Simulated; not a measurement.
The calculation used an electronic-structure code, DFT PBE, scalar-relativistic, plane waves, PAW. Settings: cutoff 420 eV, Γ-centred meshes spaced at most about 0.3 Å⁻¹, and about 0.25 Å⁻¹ or finer for metals (2π included), Gaussian smearing. No spin polarisation.

All energies are static (0 K, no zero-point motion).

Two relaxed structures of Y4I:

A. Space group Cmmm (No. 65), orthorhombic, a = 9.443 Å, b = 9.574 Å, c = 3.847 Å. Y on a site of symmetry m2m has 2 I at 3.15 Å, 4 Y at 3.46 Å and 2 Y at 3.85 Å; Y on a site of symmetry 2mm is surrounded by 1 I at 3.00 Å, 5 Y at 3.45–3.46 Å and 2 Y at 3.85 Å; around I lie 6 Y at 3.00–3.15 Å and 2 I at 3.85 Å.

B. Space group I4/mmm (No. 139), tetragonal, a = 5.965 Å, c = 9.542 Å. Y on a site of symmetry 4mm is surrounded by 1 I at 2.97 Å and 5 Y at 3.49–3.61 Å; around Y on a site of symmetry mmm lie 2 I at 2.98 Å and 4 Y at 3.49 Å; around I lie 6 Y at 2.97–2.98 Å.

Task: Which would you expect to be lower, and how large is the difference?

Result: A is lower, by 39 meV/atom. A has space group Cmmm (No. 65), 34.8 Å³/atom and no gap on its mesh; B has space group I4/mmm (No. 139), 33.9 Å³/atom and no gap. Both come from invented guesses.

Spin–orbit coupling, which can matter for I, is left out. A magnetic state wasn't ruled out in cells without spin, among them Cmmm, I4/mmm. Cells relaxed within their symmetry can be saddle points.
